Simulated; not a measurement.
# BaMn2P2 (ThCr2Si2-type structure)

Computed with an electronic-structure code (plane waves, PAW, 420 eV cutoff): PBE, scalar-relativistic, collinear spin, Γ-centred 10×10×10 mesh, 0.05 eV Gaussian smearing; PAW files: the program's generated set soft_2.

```
CELL_PARAMETERS angstrom
-1.89970 1.89970 6.42158
1.89970 -1.89970 6.42158
1.89970 1.89970 -6.42158
ATOMIC_POSITIONS crystal
Ba 0.00000 0.00000 0.00000
Mn 0.75000 0.25000 0.50000
Mn 0.25000 0.75000 0.50000
P 0.34774 0.34774 0.00000
P 0.65226 0.65226 0.00000
```

The start was a prototype's sites filled with these elements; the Crystallography Open Database holds the compound in this structure.

The geometry is fixed. Moments are started on Mn in several ways. Signs follow the order of those atoms. q is the propagation vector of an order in a doubled cell, in units of this cell's reciprocal vectors; doubled cells take an equivalent mesh or are counted from a ferromagnetic run in the same cell, unless said otherwise. Energies count from the first row, the state in which the cell was relaxed.

The starts:
- ferromagnetic
- no spin polarisation
- antiferromagnetic in the cell, signs +-
- antiparallel, q = (0, 1/2, 0), signs ++--
- antiparallel, q = (1/2, 1/2, 1/2), signs ++--
- small parallel moments

Problem. Which start ends lowest, and how far above it lies the solution without spin polarisation?

Solution. Lowest, alike within 0.5 meV/atom: ferromagnetic; small parallel moments (which grew into the full parallel moments), though «antiparallel, q = (1/2, 1/2, 1/2), signs ++--» lies within 4.8 meV/atom, too near to part. Without spin polarisation the energy is 66 meV/atom higher.

```tsv
start	largest typed moment (μB)	ΔE (meV/atom)	gap on the mesh (eV)	P (GPa)	final spin moments (μB)
ferromagnetic	1.64	0.0	metal	0.0	Mn 1.49; P -0.07
no spin polarisation	0.00	65.5	metal	-2.6	none
antiferromagnetic in the cell, signs +-	3.50	23.6	metal	5.1	Mn 2.22, -2.22
antiparallel, q = (0, 1/2, 0), signs ++--	3.50	18.0	metal	0.9	Mn 1.60, -1.60
antiparallel, q = (1/2, 1/2, 1/2), signs ++--	3.50	4.8	metal	0.0	Mn 1.50, -1.50; P -0.07, 0.07
small parallel moments	0.50	0.0	metal	0.0	Mn 1.49; P -0.07
```

1 further start is left out (unconverged or without a whole record).

The program noted a lower state or an instability beside: antiferromagnetic in the cell, signs +-; antiparallel, q = (0, 1/2, 0), signs ++--. The lower rows of the table may be what it saw.

The atoms aren't at rest in: no spin polarisation (forces up to 0.65 eV/Å); antiferromagnetic in the cell, signs +- (forces up to 0.56 eV/Å); antiparallel, q = (0, 1/2, 0), signs ++-- (forces up to 0.17 eV/Å), so relaxing would lower these rows.

The cell was relaxed in the state of the first row, and its shape doesn't suit: antiferromagnetic in the cell, signs +- (uneven stress of 2.0 GPa).

Without spin polarisation the pressure is 2.6 GPa lower than in the lowest state, so the magnetic solution wants the larger cell.

Without a U such compounds often come out with 3d moments too small and a gap closed that the real crystal has.

Only orders that fit these small cells were tried, so the real crystal's order may be another.

Spin–orbit coupling is left out. Site moments are of spin, integrated over atomic spheres.

The open shells may stand above their lowest state.

Cost: 7 of the runs behind this (inputs of 5 to 10 atoms) took 5.7 s to 2.1 min of wall time each (median 51 s), on 4 threads of Arm Neoverse V1. For example: PBE cell relaxation (5 atoms), 36 s; PBE single point (5 runs, 5 to 10 atoms), 5.7 s to 2.1 min each. Launch command: `dft run input.yaml --threads 4 --pin off --max-ram 7168MiB --backend cpu --events-out ev --progress --plain --runs-dir out`. This isn't a like-for-like benchmark. The hosts were shared, so the times are rough. The program was a development build.
